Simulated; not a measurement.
The calculation used DFT PBE, scalar-relativistic, plane waves, PAW. Settings: cutoff 420 eV, Γ-centred meshes spaced at most about 0.3 Å⁻¹, and about 0.25 Å⁻¹ or finer for metals (2π included), Gaussian smearing. No spin polarisation.

Temperature and zero-point effects are left out.

Two relaxed structures of Si4IrPt:

A.

```cif
data_structure
_symmetry_space_group_name_H-M 'P-6m2'
_symmetry_Int_Tables_number 187
_cell_length_a 3.8863
_cell_length_b 3.8863
_cell_length_c 7.4074
_cell_angle_alpha 90.000
_cell_angle_beta 90.000
_cell_angle_gamma 120.000
_cell_volume 96.89
loop_
_atom_site_label
_atom_site_type_symbol
_atom_site_symmetry_multiplicity
_atom_site_Wyckoff_symbol
_atom_site_fract_x
_atom_site_fract_y
_atom_site_fract_z
_atom_site_occupancy
Si1 Si 2 g 0.00000 0.00000 0.66836 1
Si2 Si 2 i 0.66667 0.33333 0.83731 1
Ir1 Ir 1 a 0.00000 0.00000 0.00000 1
Pt1 Pt 1 f 0.66667 0.33333 0.50000 1
```

B.

```cif
data_structure
_symmetry_space_group_name_H-M 'P6/mmm'
_symmetry_Int_Tables_number 191
_cell_length_a 4.2534
_cell_length_b 4.2534
_cell_length_c 5.6029
_cell_angle_alpha 90.000
_cell_angle_beta 90.000
_cell_angle_gamma 120.000
_cell_volume 87.79
loop_
_atom_site_label
_atom_site_type_symbol
_atom_site_symmetry_multiplicity
_atom_site_Wyckoff_symbol
_atom_site_fract_x
_atom_site_fract_y
_atom_site_fract_z
_atom_site_occupancy
Si1 Si 4 h 0.33333 0.66667 0.73858 1
Ir1 Ir 1 b 0.00000 0.00000 0.50000 1
Pt1 Pt 1 a 0.00000 0.00000 0.00000 1
```

**Question.** Which would you expect to be lower, and how large is the difference?

**Answer.** A is lower, by 0.54 eV/atom. A has space group P-6m2 (No. 187), 16.1 Å³/atom and no gap on its mesh; B has space group P6/mmm (No. 191), 14.6 Å³/atom and no gap. Counting Si atoms around Ir and Pt (those within 1.25 times the shortest such distance or 1.15 times the sum of covalent radii), A has Ir 8, Pt 8 and B has Ir 12, Pt 12. A holds Si–Si bonds in all directions (shortest 2.41 Å); B holds Si–Si nets (shortest 2.46 Å). The lower one is the more open, so pressure narrows the difference. Both come from invented guesses. Shaken at random and relaxed again, A falls into a cell with space group Cc (No. 9), 153 meV/atom lower and the lowest form computed, so it is a saddle point or a shallow minimum.

Spin–orbit coupling, which can matter for Ir and Pt, is left out. Cells without such a test can be saddle points. Some candidate types were left out of the draw beforehand, so a known form may be missing.
